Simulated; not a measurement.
# VO, rocksalt type: two electronic states of one cell

An SCF can end in more than one state. Here VO, rocksalt type, a known structure type filled with other elements, at an estimated volume, is run from each state found earlier: which lies lowest, and what else changes?

All numbers below are computed with an electronic-structure code (DFT, PBE, with U_eff = 3.14 eV on V d, plane waves, PAW).

### Step 1. The cell

Symmetry: Fm-3m, No. 225, cubic system. Conventional cell: a = 4.340 Å, b = 4.340 Å, c = 4.340 Å, α = 90.00°, β = 90.00°, γ = 90.00°. Around V (site symmetry m-3m) lie 6 O at 2.17 Å. O (site symmetry m-3m) is surrounded by 6 V at 2.17 Å.

In its conventional cell, by symmetry (the run takes the cell typed in the input):

```cif
data_structure
_symmetry_space_group_name_H-M 'Fm-3m'
_symmetry_Int_Tables_number 225
_cell_length_a 4.3404
_cell_length_b 4.3404
_cell_length_c 4.3404
_cell_angle_alpha 90.000
_cell_angle_beta 90.000
_cell_angle_gamma 90.000
_cell_volume 81.77
loop_
_atom_site_label
_atom_site_type_symbol
_atom_site_symmetry_multiplicity
_atom_site_Wyckoff_symbol
_atom_site_fract_x
_atom_site_fract_y
_atom_site_fract_z
_atom_site_occupancy
V1 V 4 a 0.00000 0.00000 0.00000 1
O1 O 4 b 0.00000 0.50000 0.00000 1
```

The states: A, V1 up, V2 down (collinear spin); B, V1 up, V2 up (collinear spin). Each run reads its own saved solution as saved_state.

### Step 2. State A: the run

File input.yaml:

```yaml
crystal:
  lattice:
    - [4.34043303, 2.17021651, 2.17021651]
    - [2.17021651, 4.34043303, 2.17021651]
    - [2.17021651, 2.17021651, 4.34043303]
  atoms:
    - { symbol: V, position: [0.0, 0.0, 0.0], spin: 3.0 }
    - { symbol: V, position: [0.5, 0.5, 0.5], spin: -3.0 }
    - { symbol: O, position: [0.25, 0.25, 0.25] }
    - { symbol: O, position: [0.75, 0.75, 0.75] }
kpoints:
  mp_grid: { grid: [7, 7, 7], shift: [0, 0, 0] }
  band_path:
    path:
      - [0.0, 0.0, 0.0]
      - [0.5, 1.0, 0.5]
      - [0.875, 1.25, 0.875]
      - [1.125, 1.125, 0.75]
      - [0.0, 0.0, 0.0]
      - [1.0, 1.0, 1.0]
      - [1.0, 1.25, 0.75]
      - [0.5, 1.0, 0.5]
    npoints: 20
magnetization:
  spin_polarized: true
scf:
  occupations: { method: fermi_dirac, width: 0.0136 }
  lower_state_search: "off"
  max_iter: 200
hamiltonian:
  pseudopotentials: { kind: paw }
  xc: pbe
  hubbard:
    projectors: all-electron-ortho-atomic
    sites: [{ species: V, l: d, u_eff: 3.14 }]
basis:
  ecutwfc: 420
  fft_grid_basis: typed
output:
  forces: true
  stress: true
  eigenvalues: true
  bader: true
  populations: true
  elf: true
  write_potential: true
  volumetric_format: npy
  dos:
    e_range: [-12, 8]
    de: 0.05
    projected: { site_lists: { O: [O], V: [V] } }
  write_density: true
checkpoint:
  read: saved_state
```

Launch:

```
$ dft run input.yaml --threads 1 --pin off --max-ram 2560MiB --backend cpu --events-out ev --progress --plain --runs-dir out
```

### Step 4. State B: the run

Edit input.yaml of step 2 so:

```diff
@@ -7,3 +7,3 @@
     - { symbol: V, position: [0.0, 0.0, 0.0], spin: 3.0 }
-    - { symbol: V, position: [0.5, 0.5, 0.5], spin: -3.0 }
+    - { symbol: V, position: [0.5, 0.5, 0.5], spin: 3.0 }
     - { symbol: O, position: [0.25, 0.25, 0.25] }
@@ -12,13 +12,2 @@
   mp_grid: { grid: [7, 7, 7], shift: [0, 0, 0] }
-  band_path:
-    path:
-      - [0.0, 0.0, 0.0]
-      - [0.5, 1.0, 0.5]
-      - [0.875, 1.25, 0.875]
-      - [1.125, 1.125, 0.75]
-      - [0.0, 0.0, 0.0]
-      - [1.0, 1.0, 1.0]
-      - [1.0, 1.25, 0.75]
-      - [0.5, 1.0, 0.5]
-    npoints: 20
 magnetization:
```

(Steps that only read results are left out.)

What does the calculation give? Wanted: for each run, free energy; largest site moment; size of the net moment; gap; pressure; largest force.

As calculated:

```
state  free energy (meV/atom)  largest site moment (μB)  size of the net moment (μB/cell)  gap (eV)  pressure (GPa)  largest force (eV/Å)  SCF cycles
    A                     0.0                      2.24                              0.00      2.16             8.4                  0.00           9
    B                   118.4                      2.29                              6.00      1.38            14.2                  0.00           9
```

**Reading.** State A lies lowest, 118.4 meV per atom under state B. Gaps that take in a band path and gaps read on the mesh alone aren't sampled alike. At the same volume their pressures differ by 5.8 GPa. Every run converged, so convergence alone does not show that a state is the lowest.

Run times: of two timed runs behind this (inputs of 4 atoms), the shorter took 49 s of wall time and the longer 57 s, on one thread of AMD EPYC 7R43 (Zen 3). The hosts were shared, and the program was a development build.
